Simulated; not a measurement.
# KMgAs: input and output

The input, for the program (plane waves, PAW):

```yaml
crystal:
  lattice:
    - [4.843844, 0.0, 0.0]
    - [0.0, 4.843844, 0.0]
    - [0.0, 0.0, 7.81902]
  atoms:
    - { symbol: As, position: [0.25, 0.25, 0.21441] }
    - { symbol: As, position: [0.75, 0.75, 0.78559] }
    - { symbol: Mg, position: [0.75, 0.25, 0.0] }
    - { symbol: Mg, position: [0.25, 0.75, 0.0] }
    - { symbol: K, position: [0.25, 0.25, 0.63048] }
    - { symbol: K, position: [0.75, 0.75, 0.36952] }
  symmetry: { tolerance: 0.0003 }
kpoints:
  mp_grid: { grid: [5, 5, 4], shift: [0, 0, 0] }
  band_path:
    path:
      - [0.0, 0.0, 0.0]
      - [0.0, 0.5, 0.0]
      - [0.5, 0.5, 0.0]
      - [0.0, 0.0, 0.0]
      - [0.0, 0.0, 0.5]
      - [0.0, 0.5, 0.5]
      - [0.5, 0.5, 0.5]
      - [0.0, 0.0, 0.5]
      - [0.0, 0.5, 0.0]
      - [0.0, 0.5, 0.5]
      - [0.5, 0.5, 0.0]
    npoints: 6
magnetization:
  spin_polarized: false
scf:
  occupations: { method: gaussian, width: 0.034 }
  lower_state_search: "off"
  max_iter: 200
hamiltonian:
  pseudopotentials: { kind: paw }
  xc: pbesol
basis:
  ecutwfc: 420
  fft_grid_basis: typed
output:
  forces: true
  stress: true
  eigenvalues: true
  bader: true
  populations: true
  elf: true
  write_potential: true
  volumetric_format: npy
  dos:
    e_range: [-12, 8]
    de: 0.05
    projected: { site_lists: { As: [As], K: [K], Mg: [Mg] } }
checkpoint:
  read: saved_state
```

The run starts from an earlier solution of this cell. 

Parts of the output:

```
Pseudopotentials: kind: paw
Pseudopotential: As, paw, valence charge 15, recommended cutoff 420 eV (normal), As.paw
Pseudopotential: Mg, paw, valence charge 10, recommended cutoff 420 eV (normal), Mg.paw
Pseudopotential: K, paw, valence charge 9, recommended cutoff 420 eV (normal), K.paw
Functional definition: PBEsol
  exchange = pbesol_x
  correlation = pbesol_c
Crystal: 6 atoms, lattice volume = 183.456 Å³
Basis set: ecut = 420 eV, 3599 PW (Γ), exchange–correlation on 72×72×108 points (8 copies of the dense FFT grid, shifted against one another)
Bands: 41, of which v1, the nominal top of the filled ones, is band 34 counted from 1 (33 counted from 0)
Symmetry: 16 space group operations
Space group: P4/nmm (ITA 129), of the structure as read, at distance tolerance 1.7e-3 Å
k-points: 18 of 100
Initial density: read from a saved state, or passed on in memory by an earlier SCF of this step, an earlier step, the calling program or the single point that the run made first
Functional: x = pbesol(κ = 0.804, μ = 0.1235), c = pbesol(β = 0.046)
SCF iter   1: F=—  Δρ=6.93e-4  dr2=1.72e-3
SCF iter   2: F=—  Δρ=3.05e-4  dr2=2.21e-4
SCF iter   3: F=—  Δρ=1.13e-4  dr2=3.07e-5
SCF iter   4: F=—  Δρ=3.67e-5  dr2=4.43e-6
SCF iter   5: F=—  Δρ=9.15e-6  dr2=2.69e-7
SCF iter   6: F=-16485.5952 eV  Δρ=3.15e-6  dr2=6.24e-8
Free energy (F): -16485.5952 eV
Harris-Foulkes:  -16485.5952 eV  (|F-HF|=2.62e-8)
Internal energy: -16485.5952 eV  (E = F + TS)
E sigma→0 (E₀):  -16485.5952 eV
Fermi energy:    4.8353 eV
--- Forces (eV/Å), atoms counted from 1 ---
  atom   1  As     0.0000     0.0000    -1.1778
  atom   2  As     0.0000     0.0000     1.1778
  atom   3  Mg     0.0000     0.0000     0.0000
  atom   4  Mg     0.0000     0.0000     0.0000
  atom   5  K      0.0000     0.0000     0.2964
  atom   6  K      0.0000     0.0000    -0.2964
--- Stress (GPa, compression-positive) ---
       -5.1504       0.0000       0.0000
        0.0000      -5.1504       0.0000
        0.0000       0.0000      -3.3384
  P = ⅓ Tr σ = -4.5464 GPa (-45.464 kbar)
```

Origin: a known structure type with other elements, at an estimated volume, so it need not be a known compound.

Cost: the run behind this (6 atoms in its input) took 47 s on one thread (processor not recorded). The program was a development build.
